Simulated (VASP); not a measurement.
# AlP in VASP: notebook

Runs on AlP. Level: PBE+D3(BJ). Tasks: single point, relaxation of the atoms.

Everything below comes from runs of VASP 6.6.1. Logs are shortened: lines on timing, memory, paths and dates and some standing lists are left out, and cuts for length are marked.

**1. Starting point**

The cell holds a slab with vacuum, 4 atoms: a = 3.927 Å, b = 3.927 Å, c = 32.607 Å, α = 90.00°, β = 90.00°, γ = 120.00°.

The cell was built by a generator and needn't be a form met in nature.

**2. Single point, PBE+D3(BJ)**

Contents of INCAR:

```
SYSTEM = AlP
PREC     = Accurate       ! precision mode
ENCUT    = 520            ! plane-wave cutoff, eV
EDIFF    = 1E-6           ! SCF threshold, eV
ISMEAR   = 0              ! smearing method
SIGMA    = 0.02           ! smearing width, eV
LREAL    = .False.        ! projectors in reciprocal space
LASPH    = .True.         ! aspherical terms in the spheres
NELM     = 100            ! most SCF steps
ALGO     = Fast           ! electronic algorithm
ISIF     = 2              ! what is computed and relaxed
LWAVE    = .False.        ! write WAVECAR
LCHARG   = .True.         ! write CHGCAR
LDIPOL   = .True.       
IDIPOL   = 3            
DIPOL    = 0.5 0.5 0.500
GGA      = PE             ! functional
IVDW     = 12             ! dispersion correction
LELF     = .True.         ! ELF
LVHAR    = .True.       
LVACPOTAV= .True.       
NBANDS   = 16             ! bands
```

Contents of KPOINTS:

```
Automatic mesh
0
Gamma
  9 9 1
  0 0 0
```

Contents of POSCAR:

```
AlP
1.0
    3.9268568308      0.0000000000      0.0000000000
   -1.9634284154      3.4007577725      0.0000000000
    0.0000000000      0.0000000000     32.6070982713
Al P
2 2
Direct
    0.3333333333      0.6666666667      0.4687840656
    0.8333333333      0.6666666667      0.5311979642
    0.6767837061      0.3535674121      0.4508888298
    0.1768188327      0.3536376654      0.5491291404
```

Potentials or basis: VASP PAW PBE potentials, release 64 (Al, P).

Started as:

```bash
> cat potpaw_PBE.64/Al/POTCAR potpaw_PBE.64/P/POTCAR > POTCAR
> mpirun -np 1 vasp_std > vasp.out
```

OUTCAR:

```text
SYSTEM = AlP
   PREC = Accurate
   ENCUT = 520
   EDIFF = 1E-6
   ISMEAR = 0
   LREAL = .False.
   LASPH = .True.
   NELM = 100
   ISIF = 2
   GGA = PE
   IVDW = 12
 IVDW          = 12

 ion  position               nearest neighbor table
   1  0.333  0.667  0.469-   3 2.31   3 2.31   3 2.41   4 2.83   2 2.83   2 2.83
   2  0.833  0.667  0.531-   4 2.31   4 2.31   4 2.41   3 2.83   1 2.83   1 2.83
   3  0.677  0.354  0.451-   1 2.31   1 2.31   1 2.41   2 2.83
   4  0.177  0.354  0.549-   2 2.31   2 2.31   2 2.41   1 2.83

  LATTYP: Found a hexagonal cell.
 ALAT       =     3.9268568308
 C/A-ratio  =     8.3036127051

  Lattice vectors:

 A1 = (   3.9268568308,   0.0000000000,   0.0000000000)
 A2 = (  -1.9634284154,   3.4007577725,   0.0000000000)
 A3 = (   0.0000000000,   0.0000000000,  32.6070982713)

Analysis of symmetry for initial positions (statically):
=====================================================================
 Subroutine PRICEL returns:
 Original cell was already a primitive cell.

 Routine SETGRP: Setting up the symmetry group for a
 hexagonal supercell.

 Subroutine GETGRP returns: Found  2 space group operations
 (whereof  2 operations were pure point group operations)
 out of a pool of 24 trial point group operations.

The static configuration has the point symmetry C_1h.

Analysis of symmetry for dynamics (positions and initial velocities):
=====================================================================
 Subroutine PRICEL returns:
 Original cell was already a primitive cell.

 Routine SETGRP: Setting up the symmetry group for a
 hexagonal supercell.

 Subroutine GETGRP returns: Found  2 space group operations
 (whereof  2 operations were pure point group operations)
 out of a pool of 24 trial point group operations.

The dynamic configuration has the point symmetry C_1h.

 Subroutine INISYM returns: Found  2 space group operations
 (whereof  2 operations are pure point group operations),
 and found     1 'primitive' translations

----------------------------------------------------------------------------------------

                                     Primitive cell

  volume of cell :     435.4446

  direct lattice vectors                    reciprocal lattice vectors
     3.926856831  0.000000000  0.000000000     0.254656598  0.147026055  0.000000000
    -1.963428415  3.400757772  0.000000000     0.000000000  0.294052110  0.000000000
     0.000000000  0.000000000 32.607098271     0.000000000  0.000000000  0.030668169

  length of vectors
     3.926856831  3.926856831 32.607098271     0.294052110  0.294052110  0.030668169

  position of ions in fractional coordinates (direct lattice)
     0.333333333  0.666666667  0.468784066
     0.833333333  0.666666667  0.531197964
     0.676783706  0.353567412  0.450888830
     0.176818833  0.353637665  0.549129140

  ion indices of the primitive-cell ions
   primitive index   ion index
                 1           1
                 2           2
                 3           3
                 4           4

----------------------------------------------------------------------------------------

 KPOINTS: Automatic mesh

Automatic generation of k-mesh.
 Grid dimensions read from file:
 generate k-points for:    9    9    1

 Generating k-lattice:

  Cartesian coordinates                     Fractional coordinates (reciprocal lattice)
     0.028295178  0.016336228  0.000000000     0.111111111  0.000000000  0.000000000
     0.000000000  0.032672457  0.000000000     0.000000000  0.111111111  0.000000000
     0.000000000  0.000000000  0.030668169     0.000000000  0.000000000  1.000000000

  Length of vectors
     0.032672457  0.032672457  0.030668169

  Shift w.r.t. Gamma in fractional coordinates (k-lattice)
     0.000000000  0.000000000  0.000000000

 Subroutine IBZKPT returns following result:
 ===========================================

 Found     25 irreducible k-points:

 Following reciprocal coordinates:
            Coordinates               Weight
  0.000000  0.000000  0.000000      1.000000
  0.111111  0.000000  0.000000      4.000000
  0.000000  0.111111  0.000000      2.000000
  0.222222 -0.000000  0.000000      4.000000
  0.000000  0.222222  0.000000      2.000000
  0.333333  0.000000  0.000000      4.000000
[... 16 lines left out ...]
 -0.222222 -0.444444  0.000000      4.000000
  0.444444  0.333333  0.000000      4.000000
   k-points           NKPTS =     25   k-points in BZ     NKDIM =     25   number of bands    NBANDS=     16
   number of dos      NEDOS =    301   number of ions     NIONS =      4
   total plane-waves  NPLWV = 225000
   dimension x,y,z NGX =    30 NGY =   30 NGZ =  250
   dimension x,y,z NGXF=    60 NGYF=   60 NGZF=  500
   ions per type =               2   2
   NGX,Y,Z   is equivalent  to a cutoff of  12.70, 12.70, 12.75 a.u.
   NGXF,Y,Z  is equivalent  to a cutoff of  25.40, 25.40, 25.49 a.u.
 SYSTEM =  AlP
   PREC   = accura    normal or accurate (medium, high low for compatibility)
   ISTART =      0    job   : 0-new  1-cont  2-samecut
   ICHARG =      2    charge: 1-file 2-atom 10-const
   ISPIN  =      1    spin polarized calculation?
   LNONCOLLINEAR =      F non collinear calculations
   LSORBIT =      F    spin-orbit coupling
   LASPH  =      T    aspherical Exc in radial PAW
   ENCUT  =  520.0 eV  38.22 Ry    6.18 a.u.   7.30  7.30 60.63*2*pi/ulx,y,z
   NELM   =    100;   NELMIN=  2; NELMDL= -5     # of ELM steps
   EDIFF  = 0.1E-05   stopping-criterion for ELM
   LREAL  =      F    real-space projection
   EDIFFG = 0.1E-04   stopping-criterion for IOM
   NSW    =      0    number of steps for IOM
   IBRION =     -1    ionic relax: 0-MD 1-quasi-New 2-CG
   NFREE  =      0    steps in history (QN), initial steepest desc. (CG)
   ISIF   =      2    stress and relaxation
   ISYM   =      2    0-nonsym 1-usesym 2-fastsym
   POTIM  = 0.5000    time-step for ionic-motion
   TEBEG  =    0.0;   TEEND  =   0.0 temperature during run
   PSTRESS=    0.0 pullay stress
   NELECT =      16.0000    total number of electrons
   NUPDOWN=      -1.0000    fix difference up-down
   EMIN   =  10.00;   EMAX   =-10.00  energy-range for DOS
   EFERMI =   0.00;   METHOD = LEGACY
   ISMEAR =     0;   SIGMA  =   0.02  broadening in eV -4-tet -1-fermi 0-gaus
   EFERMI_NEDOS =   21; number of points for ismear=-14 and -15
   IALGO  =     68    algorithm
   IMIX   =      4    mixing-type and parameters
     AMIX     =   0.40;   BMIX     =  1.00
     AMIX_MAG =   1.60;   BMIX_MAG =  1.00
  volume/ion in A,a.u.               =     108.86       734.63
  Fermi-wavevector in a.u.,A,eV,Ry     =   0.544257  1.028496  4.030256  0.296215
  Thomas-Fermi vector in A             =   1.573098
   LORBIT       =      0    0 simple, 1 ext, 2 COOP (PROOUT), +10 PAW based schemes
   GGA     = PE    functional components
   LHFCALC =     F    Hartree Fock is set to
   AEXX    =    0.0000 exact exchange contribution
   IVDW    =    12    specifies the selected vdW correction
   LEPSILON=     F    determine dielectric tensor
   LRPA    =     F    only Hartree local field effects (RPA)
 non-spin polarized calculation
 RMM-DIIS sequential band-by-band and
 Gauss-broadening in eV      SIGMA  =   0.02
  energy-cutoff  :      520.00
  volume of cell :      435.44
 maximum number of plane-waves:     11803
 NGX is ok and might be reduce to    30
   NGX = 15   NGY = 15   NGZ =121

 number of electron      15.9999998 magnetization

 dipolmoment           0.000000      0.000000      0.000200 electrons x Angstroem

 Free energy of the ion-electron system (eV)
  ---------------------------------------------------
  ext. energy  EPLUGINS =         0.00000000
  ---------------------------------------------------
  free energy    TOTEN  =       -19.05085267 eV

  energy without entropy =      -19.05085267  energy(sigma->0) =      -19.05085267

 E-fermi :  -3.4877     XC(G=0):  -2.1055

 val. band max:       -3.6212777299   @ k =  -0.1111  -0.4444   0.0000
 cond. band min:      -2.7498720309   @ k =   0.0000   0.4444   0.0000
 fundamental gap:      0.8714056990
 Fermi energy:        -3.4877052748

 k-point     1 :       0.0000    0.0000    0.0000
  band No.  band energies     occupation
      1     -15.2507      2.00000
      2     -13.9152      2.00000
      3      -7.8025      2.00000
      4      -5.2715      2.00000
      5      -4.6062      2.00000
      6      -4.4489      2.00000
[... 8 lines left out ...]
     15       1.6637      0.00000
     16       1.8397      0.00000

 k-point     2 :       0.1111    0.0000    0.0000
  band No.  band energies     occupation
      1     -15.1278      2.00000
      2     -13.8210      2.00000
      3      -7.7327      2.00000
      4      -6.0600      2.00000
      5      -5.0826      2.00000
      6      -4.6918      2.00000
[... 8 lines left out ...]
     15       1.6768      0.00000
     16       1.7881      0.00000

 k-point     3 :       0.0000    0.1111    0.0000
  band No.  band energies     occupation
      1     -15.1337      2.00000
      2     -13.8168      2.00000
      3      -7.7688      2.00000
      4      -5.5232      2.00000
      5      -5.4507      2.00000
      6      -5.0911      2.00000
[... 8 lines left out ...]
     15       1.7744      0.00000
     16       2.2469      0.00000

 k-point     4 :       0.2222   -0.0000    0.0000
  band No.  band energies     occupation
      1     -14.7706      2.00000
      2     -13.5674      2.00000
      3      -7.6816      2.00000
      4      -7.4553      2.00000
      5      -6.0278      2.00000
      6      -5.1575      2.00000
[... 8 lines left out ...]
     15       2.2316      0.00000
     16       2.2588      0.00000

 k-point     5 :       0.0000    0.2222    0.0000
  band No.  band energies     occupation
      1     -14.7997      2.00000
      2     -13.5418      2.00000
      3      -8.0256      2.00000
      4      -6.5325      2.00000
      5      -6.2848      2.00000
      6      -5.8272      2.00000
[... 8 lines left out ...]
     15       2.2670      0.00000
     16       2.3995      0.00000

 k-point     6 :       0.3333    0.0000    0.0000
  band No.  band energies     occupation
      1     -14.2243      2.00000
      2     -13.2719      2.00000
      3      -8.6753      2.00000
      4      -8.2365      2.00000
      5      -6.1825      2.00000
      6      -5.5562      2.00000
[... 8 lines left out ...]
     15       3.1417      0.00000
     16       3.2358      0.00000
[... 267 lines left out ...]
 k-point    21 :      -0.4444    0.2222    0.0000
  band No.  band energies     occupation
      1     -13.9043      2.00000
      2     -13.1649      2.00000
      3      -8.9058      2.00000
      4      -8.3241      2.00000
      5      -6.9521      2.00000
      6      -6.3272      2.00000
[... 8 lines left out ...]
     15       2.6106      0.00000
     16       2.9605      0.00000

 k-point    22 :       0.3333    0.2222    0.0000
  band No.  band energies     occupation
      1     -13.4925      2.00000
      2     -13.0013      2.00000
      3      -9.2623      2.00000
      4      -8.9147      2.00000
      5      -7.1609      2.00000
      6      -6.6572      2.00000
[... 8 lines left out ...]
     15       3.4324      0.00000
     16       3.4827      0.00000

 k-point    23 :      -0.2222   -0.4444    0.0000
  band No.  band energies     occupation
      1     -13.6241      2.00000
      2     -12.8362      2.00000
      3      -9.6340      2.00000
      4      -8.3958      2.00000
      5      -7.2031      2.00000
      6      -6.7882      2.00000
[... 8 lines left out ...]
     15       3.1738      0.00000
     16       3.5699      0.00000

 k-point    24 :       0.4444    0.3333    0.0000
  band No.  band energies     occupation
      1     -13.3453      2.00000
      2     -13.1600      2.00000
      3      -9.2761      2.00000
      4      -8.8338      2.00000
      5      -7.3692      2.00000
      6      -6.5719      2.00000
[... 8 lines left out ...]
     15       3.7369      0.00000
     16       3.7552      0.00000

 [... further k-points ...]

------------------------ aborting loop because EDIFF is reached ----------------------------------------

 vacuum level on the upper side and lower side of the slab       (xc-potential included)        -0.123        -0.125

 Edisp (eV)   -0.85966

 E8    (eV) :    -0.3771

  FORCE on cell =-STRESS in cart. coord.  units (eV):
  Direction    XX          YY          ZZ          XY          YZ          ZX
  --------------------------------------------------------------------------------------
  -------------------------------------------------------------------------------------
  Total       2.78451    -4.66837    -0.02179     0.00000    -0.00174     0.00000
  in kB      10.24535   -17.17683    -0.08016     0.00000    -0.00642     0.00000
  external pressure =       -2.34 kB  Pullay stress =        0.00 kB

 VOLUME and BASIS-vectors are now :
 -----------------------------------------------------------------------------
  energy-cutoff  :      520.00
  volume of cell :      435.44
      direct lattice vectors                 reciprocal lattice vectors
     3.926856831  0.000000000  0.000000000     0.254656598  0.147026055  0.000000000
    -1.963428415  3.400757772  0.000000000     0.000000000  0.294052110  0.000000000
     0.000000000  0.000000000 32.607098271     0.000000000  0.000000000  0.030668169

 POSITION                                       TOTAL-FORCE (eV/Angst)
 -----------------------------------------------------------------------------------
     -0.00000      2.26717     15.28569         0.000000     -0.000559      0.008418
      1.96343      2.26717     17.32082         0.000000      0.000724     -0.004109
      1.96343      1.20240     14.70218         0.000000      0.000869     -0.001975
      0.00000      1.20264     17.90551        -0.000000     -0.001034     -0.002334
 -----------------------------------------------------------------------------------
    total drift:                               -0.000001     -0.000171      0.000007

  FREE ENERGIE OF THE ION-ELECTRON SYSTEM (eV)
  ---------------------------------------------------
  free  energy   TOTEN  =       -19.9105166462 eV

  energy  without entropy=      -19.9105166462  energy(sigma->0) =      -19.91051665

 vacuum level on the upper side and lower side of the slab         1.955         1.952
```

It took 3.4 min on 1 thread of Intel Xeon Platinum 8559C (Emerald Rapids), shared host; peak memory 0.59 GiB.

What came out:

```
Free energy                            : -19.9105 eV
Largest force                          : 0.008 eV/Å
Band gap on the k mesh                 : 0.87 eV, indirect (least direct gap 0.92 eV)
Dispersion energy per atom             : -0.215 eV
Ionisation potential of the upper face : 5.58 eV
```

Forces in eV/Å, atoms in the order of the input:
```
Al   0.000 -0.001  0.008
Al   0.000  0.001 -0.004
P    0.000  0.001 -0.002
P    0.000 -0.001 -0.002
```

Levels at points of the mesh, in eV from the valence-band top:
| k point | band 5 | band 6 | band 7 | band 8 | band 9 | band 10 | band 11 | band 12 |
| --- | --- | --- | --- | --- | --- | --- | --- | --- |
| (0.00, 0.00, 0.00) | -0.98 | -0.83 | -0.65 | -0.52 | 1.79 | 2.20 | 3.15 | 4.19 |

Expect the measured gap to be larger: semilocal functionals such as PBE lack the derivative discontinuity.

**3. Relaxation of the atoms, PBE+D3(BJ)**

Contents of INCAR:

```
  ALGO = Fast
  DIPOL = 0.5 0.5 0.500
  EDIFF = 1E-6
  EDIFFG = -0.01
  ENCUT = 520
  GGA = PE
  IBRION = 2
  IDIPOL = 3
  ISIF = 2
  ISMEAR = 0
  IVDW = 12
  LASPH = True
  LCHARG = False
  LDIPOL = True
  LREAL = False
  LWAVE = False
  NELM = 100
  NSW = 70
  PREC = Accurate
  SIGMA = 0.02
```

Contents of KPOINTS:

```
k-points
0
Gamma
  9 9 1
```

Contents of POSCAR:

```
AlP
1.0
    3.9268568308      0.0000000000      0.0000000000
   -1.9634284154      3.4007577725      0.0000000000
    0.0000000000      0.0000000000     32.6070982713
Al P
2 2
Selective dynamics
Direct
    0.3333333333      0.6666666667      0.4493430984  F F T
    0.8333333333      0.6666666667      0.5506024788  F F T
    0.6666666667      0.3333333333      0.4493975212  T T T
    0.1666666667      0.3333333333      0.5506569016  T T T
```

Potentials or basis: VASP PAW PBE potentials, release 64 (Al, P).

Started as:

```bash
> cat potpaw_PBE.64/Al/POTCAR potpaw_PBE.64/P/POTCAR > POTCAR
> mpirun -np 1 vasp_std > vasp.out
```

Wall time 27 min (1 thread of Intel Xeon Platinum 8559C (Emerald Rapids), shared host); peak memory 0.65 GiB.

Results (log left out):

```yaml
Free_energy: -19.9105 eV
Energy_gained_by_relaxing: 108.0 meV/atom
Ionic_steps: 27
Band_gap_on_the_k_mesh: 0.88 eV, indirect (least direct gap 0.93 eV)
Dispersion_energy_per_atom: -0.215 eV
```

The path:
```tsv
step	energy change (eV)	largest force (eV/Å)	pressure (GPa)
1	0.0000	0.2818	0.03
2	-0.0099	0.2520	0.03
3	-0.0317	0.3950	0.01
4	-0.0423	0.9005	-0.05
5	-0.0454	0.9070	-0.06
6	-0.0544	0.9268	-0.09
7	-0.0723	0.9579	-0.15
8	-0.1045	0.9879	-0.29
9	-0.1236	0.9370	-0.66
10	-0.1271	0.9605	-0.52
11	-0.1584	0.8030	-0.57
12	-0.2195	0.4004	-0.69
13	-0.1900	0.8890	-0.82
14	-0.2324	0.3813	-0.75
15	-0.2441	0.3622	-0.73
16	-0.2768	0.3193	-0.66
17	-0.3299	0.3966	-0.51
18	-0.3643	0.6394	-0.10
19	-0.3671	0.5780	-0.22
20	-0.3867	0.4587	-0.18
21	-0.4134	0.2573	-0.01
22	-0.4212	0.1995	-0.06
23	-0.4314	0.0504	-0.19
24	-0.4318	0.0380	-0.22
25	-0.4318	0.0352	-0.22
26	-0.4319	0.0116	-0.22
27	-0.4319	0.0098	-0.22
```

Final structure:
```cif
data_structure
_symmetry_space_group_name_H-M 'P 1'
_symmetry_Int_Tables_number 1
_cell_length_a 3.9269
_cell_length_b 3.9269
_cell_length_c 32.6071
_cell_angle_alpha 90.000
_cell_angle_beta 90.000
_cell_angle_gamma 120.000
_cell_volume 435.44
loop_
_atom_site_label
_atom_site_type_symbol
_atom_site_fract_x
_atom_site_fract_y
_atom_site_fract_z
_atom_site_occupancy
Al1 Al 0.33333 0.66667 0.46892 1
Al2 Al 0.83333 0.66667 0.53108 1
P1 P 0.67699 0.35398 0.45098 1
P2 P 0.17700 0.35399 0.54902 1
```

Levels at points of the mesh, in eV from the valence-band top:
```csv
k point,band 5,band 6,band 7,band 8,band 9,band 10,band 11,band 12
"(0.00, 0.00, 0.00)",-0.98,-0.83,-0.65,-0.51,1.79,2.20,3.15,4.19
```

Expect the measured gap to be larger: semilocal functionals such as PBE lack the derivative discontinuity.
